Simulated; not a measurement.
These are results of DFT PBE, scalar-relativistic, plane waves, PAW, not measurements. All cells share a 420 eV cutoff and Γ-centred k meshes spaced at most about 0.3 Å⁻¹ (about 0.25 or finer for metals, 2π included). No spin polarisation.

Temperature and zero-point effects are left out.

Two forms of GaSb₂ were relaxed alike.

A.

Space group P6_3/mmc (No. 194). a = 4.071 Å, b = 4.071 Å, c = 11.235 Å, α = 90.00°, β = 90.00°, γ = 120.00°
```json
{"atom": "Ga", "site": "2c", "symmetry": "-6m2", "x": "0.3333", "y": "0.6667", "z": "0.2500"}
{"atom": "Sb", "site": "4f", "symmetry": "3m.", "x": "0.3333", "y": "0.6667", "z": "0.5918"}
```

B.

Space group P-3m1 (No. 164). a = 4.213 Å, b = 4.213 Å, c = 5.140 Å, α = 90.00°, β = 90.00°, γ = 120.00°
```tsv
atom	site	symmetry	x	y	z
Ga	1b	-3m.	0.0000	0.0000	0.5000
Sb	2d	3m.	0.3333	0.6667	0.1836
```

Problem. Which form is favoured at zero pressure, and by what margin per atom?

Solution. B is lower, by 81 meV/atom. A has space group P6_3/mmc (No. 194), 26.9 Å³/atom and no gap on its mesh; B has space group P-3m1 (No. 164), 26.3 Å³/atom and no gap. Counting Sb atoms around Ga (those within 1.25 times the shortest such distance or 1.15 times the sum of covalent radii), A and B both have Ga 6. Even the lower one lies +0.04 eV/atom against the reference forms of the elements (uncorrected), so neither is stable at this level. Both come from invented guesses.

These runs have no spin–orbit coupling, which can matter for Sb. Cells relaxed within their symmetry can be saddle points.
